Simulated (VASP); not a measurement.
# VASP 6.6.1 run: BeS

INCAR

```
SIGMA = 0.02
LASPH = .TRUE.
ENCUT = 520
LREAL = .TRUE.
NSW = 0
GGA = PE
IBRION = -1
EDIFF = 1E-7
PREC = Accurate
ISIF = 2
LWAVE = .FALSE.
ISMEAR = -1
NELM = 52
LCHARG = .FALSE.
NBANDS = 11
```

KPOINTS

```
KPOINTS created by Atomic Simulation Environment
0
Monkhorst-Pack
8 8 8
0 0 0
```

POSCAR

```
Be S
 1.0000000000000000
    -0.0124000000000000    2.3510000000000000    2.3673000000000002
     2.4491000000000001   -0.0585000000000000    2.4134000000000002
     2.4148999999999998    2.3626999999999998   -0.0242000000000000
 Be  S
   1   1
Cartesian
  2.4216123099999995  2.3200325699999995  0.1330589600000000
  1.3358042200000000  1.2978319199999999  1.1595888100000000
```

The recommended PBE PAW datasets give the neutral cell 8 valence electrons.

Command

```
mpirun -np 1 vasp_std
```

OSZICAR

```
N       E                     dE             d eps       ncg     rms          rms(c)
DAV:   1     0.207166414135E+02    0.20717E+02   -0.37697E+03  5632   0.621E+02
DAV:   2    -0.855832299436E+01   -0.29275E+02   -0.28048E+02  7344   0.116E+02
DAV:   3    -0.975026224259E+01   -0.11919E+01   -0.11897E+01  7395   0.237E+01
DAV:   4    -0.975691378484E+01   -0.66515E-02   -0.66503E-02  7017   0.203E+00
DAV:   5    -0.975696557480E+01   -0.51790E-04   -0.51789E-04  7486   0.173E-01    0.616E+00
DAV:   6    -0.954992463080E+01    0.20704E+00   -0.22033E-01  6486   0.238E+00    0.413E+00
DAV:   7    -0.949591516344E+01    0.54009E-01   -0.18852E-01  6890   0.238E+00    0.148E+00
DAV:   8    -0.949710853657E+01   -0.11934E-02   -0.13846E-02  7134   0.711E-01    0.317E-01
DAV:   9    -0.949712668376E+01   -0.18147E-04   -0.83960E-04  6747   0.196E-01    0.102E-01
DAV:  10    -0.949720268333E+01   -0.76000E-04   -0.10050E-04  6813   0.668E-02    0.255E-02
DAV:  11    -0.949721076394E+01   -0.80806E-05   -0.12106E-05  7137   0.204E-02    0.206E-02
DAV:  12    -0.949721172190E+01   -0.95795E-06   -0.16200E-06  6888   0.734E-03    0.461E-03
DAV:  13    -0.949721182214E+01   -0.10024E-06   -0.60344E-07  6717   0.493E-03    0.118E-03
DAV:  14    -0.949721186624E+01   -0.44100E-07   -0.31803E-08  4442   0.129E-03
   1 F= -.94972119E+01 E0= -.94972119E+01  d E =-.380572E-10
```

From OUTCAR

```
k-points           NKPTS =    256   k-points in BZ     NKDIM =    256   number of bands    NBANDS=     11

   NELECT =       8.0000    total number of electrons

   dimension x,y,z NGX =    28 NGY =   28 NGZ =   28
   dimension x,y,z NGXF=    56 NGYF=   56 NGZF=   56

  energy-cutoff  :      520.00
  volume of cell :       27.94
      direct lattice vectors                 reciprocal lattice vectors
    -0.012400000  2.351000000  2.367300000    -0.204000023  0.210679760  0.212124481
     2.449100000 -0.058500000  2.413400000     0.202188928 -0.204564288  0.204214837
     2.414900000  2.362700000 -0.024200000     0.207995982  0.208543139 -0.206017729

 k-points in reciprocal lattice and weights: KPOINTS created by Atomic Simulation Env
   0.06250000  0.06250000  0.06250000       0.004
   0.18750000  0.06250000  0.06250000       0.004
   0.31250000  0.06250000  0.06250000       0.004
   0.43750000  0.06250000  0.06250000       0.004
  -0.43750000  0.06250000  0.06250000       0.004
  -0.31250000  0.06250000  0.06250000       0.004
  -0.18750000  0.06250000  0.06250000       0.004
  -0.06250000  0.06250000  0.06250000       0.004
   ...

 E-fermi :   5.1329

 k-point     1 :       0.0625    0.0625    0.0625
  band No.  band energies     occupation
      1      -9.4382      2.00000
      2       3.0117      2.00000
      3       4.5394      2.00000
      4       4.7692      2.00000
      5       9.5260      0.00000
      6       9.9072      0.00000
      7      10.6561      0.00000
      8      11.4110      0.00000
      9      16.7675      0.00000
     10      17.1790      0.00000
     11      19.1048      0.00000

 k-point     2 :       0.1875    0.0625    0.0625
  band No.  band energies     occupation
      1      -9.1887      2.00000
      2       2.5131      2.00000
      3       3.4282      2.00000
      4       4.4660      2.00000
      5       9.5872      0.00000
      6       9.9586      0.00000
      7      11.7508      0.00000
      8      12.2005      0.00000
      9      15.8445      0.00000
     10      16.9753      0.00000
     11      19.3796      0.00000

 k-point     3 :       0.3125    0.0625    0.0625
  band No.  band energies     occupation
      1      -8.6400      2.00000
      2       0.6948      2.00000
      3       2.7905      2.00000
      4       4.1163      2.00000
      5       9.5881      0.00000
      6      10.0686      0.00000
      7      12.4246      0.00000
      8      13.6305      0.00000
      9      15.5697      0.00000
     10      17.9572      0.00000
     11      18.8680      0.00000

 k-point     4 :       0.4375    0.0625    0.0625
  band No.  band energies     occupation
      1      -8.0169      2.00000
      2      -0.9126      2.00000
      3       2.4762      2.00000
      4       3.8570      2.00000
      5       9.4776      0.00000
      6       9.9113      0.00000
      7      12.4166      0.00000
      8      14.9070      0.00000
      9      16.9288      0.00000
     10      18.7612      0.00000
     11      20.2759      0.00000

 k-point     5 :      -0.4375    0.0625    0.0625
  band No.  band energies     occupation
      1      -7.8018      2.00000
      2      -1.3799      2.00000
      3       2.3850      2.00000
      4       3.7826      2.00000
      5       9.3548      0.00000
      6       9.9276      0.00000
      7      12.3399      0.00000
      8      15.4947      0.00000
      9      18.1958      0.00000
     10      19.5083      0.00000
     11      20.4259      0.00000

 ...

  Total        1.7907905      1.9090593      1.7697289      1.9018774     -1.1456993     -1.6961057
  in kB      102.6728278    109.4536297    101.4652902    109.0418623    -65.6872952    -97.2441916
  external PRESSURE =     104.5305826 kB  Pullay stress =       0.0000000 kB

 POSITION                                       TOTAL-FORCE (eV/Angst)
 -----------------------------------------------------------------------------------
      2.42161      2.32003      0.13306         2.354144      2.493968     -2.553559
      1.33580      1.29783      1.15959        -2.354144     -2.493968      2.553559
 -----------------------------------------------------------------------------------
    total drift:                                0.119188      0.196478     -0.184198

  FREE ENERGIE OF THE ION-ELECTRON SYSTEM (eV)
  ---------------------------------------------------
  free  energy   TOTEN  =        -9.4972118662 eV

  energy  without entropy=       -9.4972118662  energy(sigma->0) =       -9.49721187
```

It converged. Results: gap between bands v and c on the k mesh 2.55 eV; least direct gap on the k mesh 4.76 eV; pressure 10.5 GPa; largest force 4.28 eV/Å. Band v is the last that the valence electrons fill when counted band by band, and c is the next.

These settings aren't sound, so the numbers aren't properties of the crystal. The shifted mesh misses Γ, so a band edge there is missed.

On sound settings PBE gives a gap of 2.31 eV on its mesh and a pressure of 10.0 GPa for the intended cell.

The run took about 50 s on one core of a shared host (Intel Xeon 6975P-C) and held 0.19 GiB at most.
